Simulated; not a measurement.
Be₃NiS₄ (P-43m) at 2 levels of theory

One geometry, relaxed with PBE; plane waves with PAW potentials, scalar-relativistic. Collinear spin, ending at 2.0 μB a primitive cell. Gaps are the least over mesh and band path; pressure is positive in compression.

Space group P-43m (No. 215). a = 4.959 Å, b = 4.959 Å, c = 4.959 Å, α = 90.00°, β = 90.00°, γ = 90.00°
```tsv
atom	site	symmetry	x	y	z
Be	3c	-42.m	0.5000	0.5000	0.0000
Ni	1a	-43m	0.0000	0.0000	0.0000
S	4e	.3m	0.2594	0.2594	0.2594
```

```
level  cutoff (eV)  k mesh  gap (eV)  pressure (GPa)  largest moment (μB)
  PBE          420   6×6×6         0             0.0                 1.17
```

**Question.** What comes out on the same cell with r2SCAN?

**Answer.**
| level | cutoff (eV) | k mesh | gap (eV) | pressure (GPa) | largest moment (μB) |
| --- | --- | --- | --- | --- | --- |
| r2SCAN | 500 | 6×6×6 | 0 | 0.8 | 1.41 |

The state reached may not be the lowest one. Moments started parallel, and an antiferromagnetic order may lie lower.

The structure comes from a generated guess; another structure or a mixture of phases may lie lower.

Time and hardware: 4 of the runs behind this (inputs of 8 atoms) took 9.2 s to 5.9 min of wall time each, on one thread of Intel Xeon 6975P-C (Granite Rapids). The hosts were shared, and the program was a development build.
